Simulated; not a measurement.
**Si3N4 (P6_3/m):Mg_Si, thermodynamic levels from a 126-atom cell**

Aim: at which Fermi levels does Mg_Si in Si3N4 (P6_3/m) change its charge? The model is a cell of 126 host atoms with 1 Si taken out and 1 Mg put in.

Calculated with an electronic-structure code; place-levels on PBEsol runs: charge-transition levels and formation energies with image-charge correction and potential alignment at the atomic sites; PAW set soft_1.

## Step 1: The structure

The cell holds 126 atoms: 53 Si, 72 N and 1 Mg. Its edges and angles: a = 13.206 Å, b = 13.206 Å, c = 8.731 Å, α = 90.0°, β = 90.0°, γ = 120.0°. It derives from Si3N4 (space group P6_3/m). Nearest the centre at fractional (0.353, 0.473, 0.583): Mg44 at 0.00 Å, N62 at 1.73 Å, N113 at 1.74 Å, N71 at 1.74 Å, N67 at 1.74 Å, Si86 at 2.91 Å, Si2 at 2.91 Å, Si56 at 3.00 Å.

Known beforehand: the electronic dielectric constant, (4.29, 4.29, 4.37), and the static one, (8.29, 8.29, 8.25), from a response run on this crystal (DFPT, PBEsol) at that run's own cell.

The cell's shortest repeat is 8.7 Å.

## Step 2: The runs of each charge state

A transition level is the Fermi level at which two charge states cost the same, so each charge needs its own total energy, at its own relaxed structure.

Each atom starts 0.05 Å or so off its site in a random direction: a symmetric start keeps its symmetry, and would miss off-centre moves and Jahn–Teller distortions. Forces are taken at one point at (¼, ¼, ¼). The cell holds 2 electrons more than the neutral one, with a uniform background that keeps it neutral on the whole.

The sampling was tested on the host first: at the k-points planned (1x1x1 shifted 0.25 0.25 0.25) its energy lies 0.000 eV an atom from the dense-mesh value, under the bound of 0.02 eV set for this test; that bounds the host's error, not the defect's.

One of the inputs; charge, spin and start change from state to state.

qm2.relax/input.yaml

```yaml
crystal:
  lattice:
    - [11.43668588, 6.60297367, 0.0]
    - [-11.43668588, 6.60297367, 0.0]
    - [0.0, 0.0, 8.73076733]
  atoms:
    - { symbol: Si, position: [0.01950046, 0.80655545, 0.25] }
    - { symbol: Si, position: [0.3528338, 0.47322211, 0.25] }
    - { symbol: Si, position: [0.68616713, 0.13988878, 0.25] }
    - { symbol: Si, position: [0.21294502, 0.01950046, 0.08333333] }
    - { symbol: Si, position: [0.54627835, 0.68616713, 0.08333333] }
    - { symbol: Si, position: [0.87961168, 0.3528338, 0.08333333] }
    - { symbol: Si, position: [0.13988878, 0.45372165, 0.08333333] }
    - { symbol: Si, position: [0.47322211, 0.12038832, 0.08333333] }
    - { symbol: Si, position: [0.80655545, 0.78705498, 0.08333333] }
    - { symbol: Si, position: [0.19344455, 0.21294502, 0.25] }
    - { symbol: Si, position: [0.52677789, 0.87961168, 0.25] }
    - { symbol: Si, position: [0.86011122, 0.54627835, 0.25] }
    - { symbol: Si, position: [0.12038832, 0.6471662, 0.25] }
    - { symbol: Si, position: [0.45372165, 0.31383287, 0.25] }
    - { symbol: Si, position: [0.78705498, 0.98049954, 0.25] }
    - { symbol: Si, position: [0.31383287, 0.86011122, 0.08333333] }
    - { symbol: Si, position: [0.6471662, 0.52677789, 0.08333333] }
    - { symbol: Si, position: [0.98049954, 0.19344455, 0.08333333] }
    - { symbol: "N", position: [0.0, 0.66666667, 0.25] }
    - { symbol: "N", position: [0.33333333, 0.33333333, 0.25] }
    - { symbol: "N", position: [0.66666667, 0.0, 0.25] }
    - { symbol: "N", position: [0.0, 0.33333333, 0.08333333] }
    - { symbol: "N", position: [0.33333333, 0.0, 0.08333333] }
    - { symbol: "N", position: [0.66666667, 0.66666667, 0.08333333] }
    - { symbol: "N", position: [0.21345843, 0.45653274, 0.25] }
    - { symbol: "N", position: [0.54679176, 0.12319941, 0.25] }
    - { symbol: "N", position: [0.8801251, 0.78986608, 0.25] }
    - { symbol: "N", position: [0.09025902, 0.8801251, 0.08333333] }
    - { symbol: "N", position: [0.42359235, 0.54679176, 0.08333333] }
    - { symbol: "N", position: [0.75692569, 0.21345843, 0.08333333] }
    - { symbol: "N", position: [0.12319941, 0.57640765, 0.08333333] }
    - { symbol: "N", position: [0.45653274, 0.24307431, 0.08333333] }
    - { symbol: "N", position: [0.78986608, 0.90974098, 0.08333333] }
    - { symbol: "N", position: [0.21013392, 0.09025902, 0.25] }
    - { symbol: "N", position: [0.54346726, 0.75692569, 0.25] }
    - { symbol: "N", position: [0.87680059, 0.42359235, 0.25] }
    - { symbol: "N", position: [0.1198749, 0.21013392, 0.08333333] }
    - { symbol: "N", position: [0.45320824, 0.87680059, 0.08333333] }
    - { symbol: "N", position: [0.78654157, 0.54346726, 0.08333333] }
    - { symbol: "N", position: [0.24307431, 0.78654157, 0.25] }
    - { symbol: "N", position: [0.57640765, 0.45320824, 0.25] }
    - { symbol: "N", position: [0.90974098, 0.1198749, 0.25] }
    - { symbol: Si, position: [0.01950046, 0.80655545, 0.58333333] }
    - { symbol: Mg, position: [0.3528338, 0.47322211, 0.58333333] }
    - { symbol: Si, position: [0.68616713, 0.13988878, 0.58333333] }
    - { symbol: Si, position: [0.21294502, 0.01950046, 0.41666667] }
    - { symbol: Si, position: [0.54627835, 0.68616713, 0.41666667] }
    - { symbol: Si, position: [0.87961168, 0.3528338, 0.41666667] }
    - { symbol: Si, position: [0.13988878, 0.45372165, 0.41666667] }
    - { symbol: Si, position: [0.47322211, 0.12038832, 0.41666667] }
    - { symbol: Si, position: [0.80655545, 0.78705498, 0.41666667] }
    - { symbol: Si, position: [0.19344455, 0.21294502, 0.58333333] }
    - { symbol: Si, position: [0.52677789, 0.87961168, 0.58333333] }
    - { symbol: Si, position: [0.86011122, 0.54627835, 0.58333333] }
    - { symbol: Si, position: [0.12038832, 0.6471662, 0.58333333] }
    - { symbol: Si, position: [0.45372165, 0.31383287, 0.58333333] }
    - { symbol: Si, position: [0.78705498, 0.98049954, 0.58333333] }
    - { symbol: Si, position: [0.31383287, 0.86011122, 0.41666667] }
    - { symbol: Si, position: [0.6471662, 0.52677789, 0.41666667] }
    - { symbol: Si, position: [0.98049954, 0.19344455, 0.41666667] }
    - { symbol: "N", position: [0.0, 0.66666667, 0.58333333] }
    - { symbol: "N", position: [0.33333333, 0.33333333, 0.58333333] }
    - { symbol: "N", position: [0.66666667, 0.0, 0.58333333] }
    - { symbol: "N", position: [0.0, 0.33333333, 0.41666667] }
    - { symbol: "N", position: [0.33333333, 0.0, 0.41666667] }
    - { symbol: "N", position: [0.66666667, 0.66666667, 0.41666667] }
    - { symbol: "N", position: [0.21345843, 0.45653274, 0.58333333] }
    - { symbol: "N", position: [0.54679176, 0.12319941, 0.58333333] }
    - { symbol: "N", position: [0.8801251, 0.78986608, 0.58333333] }
    - { symbol: "N", position: [0.09025902, 0.8801251, 0.41666667] }
    - { symbol: "N", position: [0.42359235, 0.54679176, 0.41666667] }
    - { symbol: "N", position: [0.75692569, 0.21345843, 0.41666667] }
    - { symbol: "N", position: [0.12319941, 0.57640765, 0.41666667] }
    - { symbol: "N", position: [0.45653274, 0.24307431, 0.41666667] }
    - { symbol: "N", position: [0.78986608, 0.90974098, 0.41666667] }
    - { symbol: "N", position: [0.21013392, 0.09025902, 0.58333333] }
    - { symbol: "N", position: [0.54346726, 0.75692569, 0.58333333] }
    - { symbol: "N", position: [0.87680059, 0.42359235, 0.58333333] }
    - { symbol: "N", position: [0.1198749, 0.21013392, 0.41666667] }
    - { symbol: "N", position: [0.45320824, 0.87680059, 0.41666667] }
    - { symbol: "N", position: [0.78654157, 0.54346726, 0.41666667] }
    - { symbol: "N", position: [0.24307431, 0.78654157, 0.58333333] }
    - { symbol: "N", position: [0.57640765, 0.45320824, 0.58333333] }
    - { symbol: "N", position: [0.90974098, 0.1198749, 0.58333333] }
    - { symbol: Si, position: [0.01950046, 0.80655545, 0.91666667] }
    - { symbol: Si, position: [0.3528338, 0.47322211, 0.91666667] }
    - { symbol: Si, position: [0.68616713, 0.13988878, 0.91666667] }
    - { symbol: Si, position: [0.21294502, 0.01950046, 0.75] }
    - { symbol: Si, position: [0.54627835, 0.68616713, 0.75] }
    - { symbol: Si, position: [0.87961168, 0.3528338, 0.75] }
    - { symbol: Si, position: [0.13988878, 0.45372165, 0.75] }
    - { symbol: Si, position: [0.47322211, 0.12038832, 0.75] }
    - { symbol: Si, position: [0.80655545, 0.78705498, 0.75] }
    - { symbol: Si, position: [0.19344455, 0.21294502, 0.91666667] }
    - { symbol: Si, position: [0.52677789, 0.87961168, 0.91666667] }
    - { symbol: Si, position: [0.86011122, 0.54627835, 0.91666667] }
    - { symbol: Si, position: [0.12038832, 0.6471662, 0.91666667] }
    - { symbol: Si, position: [0.45372165, 0.31383287, 0.91666667] }
    - { symbol: Si, position: [0.78705498, 0.98049954, 0.91666667] }
    - { symbol: Si, position: [0.31383287, 0.86011122, 0.75] }
    - { symbol: Si, position: [0.6471662, 0.52677789, 0.75] }
    - { symbol: Si, position: [0.98049954, 0.19344455, 0.75] }
    - { symbol: "N", position: [0.0, 0.66666667, 0.91666667] }
    - { symbol: "N", position: [0.33333333, 0.33333333, 0.91666667] }
    - { symbol: "N", position: [0.66666667, 0.0, 0.91666667] }
    - { symbol: "N", position: [0.0, 0.33333333, 0.75] }
    - { symbol: "N", position: [0.33333333, 0.0, 0.75] }
    - { symbol: "N", position: [0.66666667, 0.66666667, 0.75] }
    - { symbol: "N", position: [0.21345843, 0.45653274, 0.91666667] }
    - { symbol: "N", position: [0.54679176, 0.12319941, 0.91666667] }
    - { symbol: "N", position: [0.8801251, 0.78986608, 0.91666667] }
    - { symbol: "N", position: [0.09025902, 0.8801251, 0.75] }
    - { symbol: "N", position: [0.42359235, 0.54679176, 0.75] }
    - { symbol: "N", position: [0.75692569, 0.21345843, 0.75] }
    - { symbol: "N", position: [0.12319941, 0.57640765, 0.75] }
    - { symbol: "N", position: [0.45653274, 0.24307431, 0.75] }
    - { symbol: "N", position: [0.78986608, 0.90974098, 0.75] }
    - { symbol: "N", position: [0.21013392, 0.09025902, 0.91666667] }
    - { symbol: "N", position: [0.54346726, 0.75692569, 0.91666667] }
    - { symbol: "N", position: [0.87680059, 0.42359235, 0.91666667] }
    - { symbol: "N", position: [0.1198749, 0.21013392, 0.75] }
    - { symbol: "N", position: [0.45320824, 0.87680059, 0.75] }
    - { symbol: "N", position: [0.78654157, 0.54346726, 0.75] }
    - { symbol: "N", position: [0.24307431, 0.78654157, 0.91666667] }
    - { symbol: "N", position: [0.57640765, 0.45320824, 0.91666667] }
    - { symbol: "N", position: [0.90974098, 0.1198749, 0.91666667] }
  host:
    repeats: [1, 1, 3]
    atoms:
      - { symbol: Si, position: [0.01950046, 0.80655545, 0.75] }
      - { symbol: Si, position: [0.3528338, 0.47322211, 0.75] }
      # ... 40 more atoms of the perfect host
total_charge: -2
basis:
  ecutwfc: 420
  xc_grid: 2
hamiltonian:
  xc: pbesol
  pseudopotentials: { kind: paw, paw: { folder: soft_1 }, xc_functional: pbe }
kpoints:
  mp_grid: { grid: [1, 1, 1], shift: [0.25, 0.25, 0.25] }
scf:
  occupations: { method: fixed }
  max_iter: 100
output:
  forces: true
  charged_corrections:
    epsilon: [4.29, 4.29, 4.37]
    static_epsilon: [8.29, 8.29, 8.25]
    defect_position: [0.352834, 0.473222, 0.583333]
relax:
  f_tol: 0.02
  max_steps: 80
  random_displacement: { amplitude: 0.05, seed: 2769 }
checkpoint:
  write: "../qm2.relax.run"
  compress: false
  write_wavefunctions: true
  write_every: 100000
```

Started as:

```sh
$ dft run input.yaml --threads 4 --pin off --max-ram 15073MiB --backend cpu --events-out ev --progress --plain --runs-dir out
```

Defect states can disperse in a cell of this size, so the energy is taken again at a 2×2×2 shifted mesh, on the relaxed structure.

The run of this state that the levels use, under PBEsol:

qm2.point/input.yaml

```yaml
crystal:
  checkpoint: "../qm2.relax.run"
  host: checkpoint
total_charge: -2
basis:
  ecutwfc: 420
  xc_grid: 2
hamiltonian:
  xc: pbesol
  pseudopotentials: { kind: paw, paw: { folder: soft_1 }, xc_functional: pbe }
kpoints:
  mp_grid: { grid: [2, 2, 2], shift: [0.5, 0.5, 0.5] }
scf:
  occupations: { method: fermi_dirac, width: 0.01 }
  max_iter: 100
output:
  forces: true
  eigenvalues: true
  charged_corrections:
    epsilon: [4.29, 4.29, 4.37]
    static_epsilon: [8.29, 8.29, 8.25]
    defect_position: [0.352834, 0.473222, 0.583333]
  eigenstates: { localisation: true }
  populations: true
checkpoint:
  read: "../qm2.relax.run"
  write: "../qm2.point.run"
  compress: false
  write_wavefunctions: false
  write_every: 100000
```

Relaxations under PBEsol at one point at (¼, ¼, ¼); times on 4 threads of Arm Neoverse V1, shared host:

```csv
charge,moment (μB),occupations,outcome,steps,largest displacement against the far atoms (Å),time
−2,0,fixed,converged,6,0.22,3.4 min
−1,1,fixed,converged,9,0.22,15 min
0,0,fixed,not converged,-,-,2.6 min
0,0,fermi-dirac,converged,7,0.22,5.9 min
0,2,fixed,converged,8,0.22,12 min
+1,1,fixed,converged,9,0.22,20 min
+1,3,fixed,not converged,-,-,8 min
+1,3,fermi-dirac,converged,7,0.22,11 min
```

Single points under PBEsol at a 2×2×2 shifted mesh; times on 4 threads of Arm Neoverse V1, shared host:

```csv
charge,moment (μB),occupations,outcome,time
−2,0,fermi-dirac,converged,3.7 min
−1,1,fermi-dirac,converged,12 min
0,0,fermi-dirac,converged,5.6 min
0,2,fermi-dirac,converged,11 min
+1,1,fermi-dirac,converged,13 min
+1,3,fermi-dirac,converged,12 min
```

Distances (Å) from Mg44 to the nearest atoms after relaxation with PBEsol:

```csv
charge,moment (μB),1.,2.,3.,4.,5.,6.
−2,0,N 1.93,N 1.93,N 1.94,N 1.95,Si 2.91,Si 2.91
−1,1,N 1.92,N 1.92,N 1.95,N 1.96,Si 2.91,Si 2.91
0,0,N 1.93,N 1.93,N 1.95,N 1.96,Si 2.92,Si 2.92
0,2,N 1.92,N 1.92,N 1.95,N 1.96,Si 2.91,Si 2.91
+1,1,N 1.92,N 1.92,N 1.96,N 1.96,Si 2.91,Si 2.91
+1,3,N 1.92,N 1.93,N 1.96,N 1.96,Si 2.91,Si 2.91
```

(Continued in part 2 of 2.)

[Logs are printed without paths, hosts, clocks, repeated set-up lines and the standing remarks that a program may print on its own settings, such as how far it seeks lower states.]

[Hosts, paths, dates, database ids (printed as entryN), source tags and the programs' standing remarks are cut or masked in the printed files.]

[Where a table of states has a column of steps, it counts the stored structures, which are thinned; the runs took as many ionic steps or more.]

[A defect's name tells the site on which it was built; relaxed atoms can leave that site.]

[For some hosts the program warned that the k-mesh of the response run may be too coarse for force constants and the static dielectric constant; such warnings are not shown here.]
